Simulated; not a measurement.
## Se started on an As site in zincblende GaAs, 64 atoms, charge +2

All numbers come from an electronic-structure code (PAW, plane waves, no spin–orbit coupling) at the single k point (¼, ¼, ¼) without its symmetry partners. The atoms were relaxed with PBEsol in a fixed cell; other functionals are single points on those atoms unless said otherwise. The valence top and gap of the host come from its small cell on a dense mesh, with the band extrema sought between the mesh points, lined up by the mean potential, PBEsol gap 0.42 eV, r²SCAN gap 0.99 eV. The charge correction uses an assumed dielectric constant of 12.9.

Cell: a = 11.320 Å, b = 11.320 Å, c = 11.320 Å, α = 90.00°, β = 90.00°, γ = 90.00°.

Nearest atoms after relaxation, from the placed atom (for vacancies from the middle of the vacant sites): Ga at 2.53 Å, Ga at 2.55 Å, Ga at 2.55 Å, Ga at 2.56 Å.

Chemical potentials μ are those of reference phases of the elements at zero temperature by the same functional (the usual solids, diamond for C, grey Sn, and the molecules H2, N2, O2, F2, Cl2, Br2 and S8).

```csv
functional,E(defect) − E(host) − Σ nμ + q·E_VBM (eV),monopole (eV),alignment (eV),formation energy at E_F = VBM (eV),moment (μB),"wall time, shared host"
PBEsol,-0.39,0.56,-0.10,0.07,0.5,16 s on NVIDIA GB300 (relaxation)
r²SCAN,-0.50,0.56,-0.10,-0.04,0.9,16 s on NVIDIA GB300
```

Q: How does the monopole term follow by hand for this cubic cell?

A: q²·α·e²/(4πε₀)/(2εL) with the Madelung constant α = 2.837 and e²/4πε₀ = 14.40 eV·Å: 4 × 2.837 × 14.40 / (2 × 12.9 × 11.320) = 0.56 eV.

r²SCAN one-electron levels near the gap (the ten most localised at most), from the host's valence top, not corrected for the charge's images:

```
level (eV)  spin  filling  atoms sharing it  element of the atom with most weight
     -0.25    up     0.99              51.6                                spread
     -0.24    up     0.97              51.8                                spread
     -0.23  down     0.88              51.8                                spread
     -0.19  down     0.16              51.6                                spread
```

The charge may sit partly in a band of the host, at the cell's one k point and not at the band edge; then the formation energy is too high and the charge correction doesn't apply as it stands.

All elements are taken at their own reference at once; growth conditions shift these energies, within the limits that competing phases set.

One k point and a cell of this size can leave errors of several tenths of an eV in such numbers.
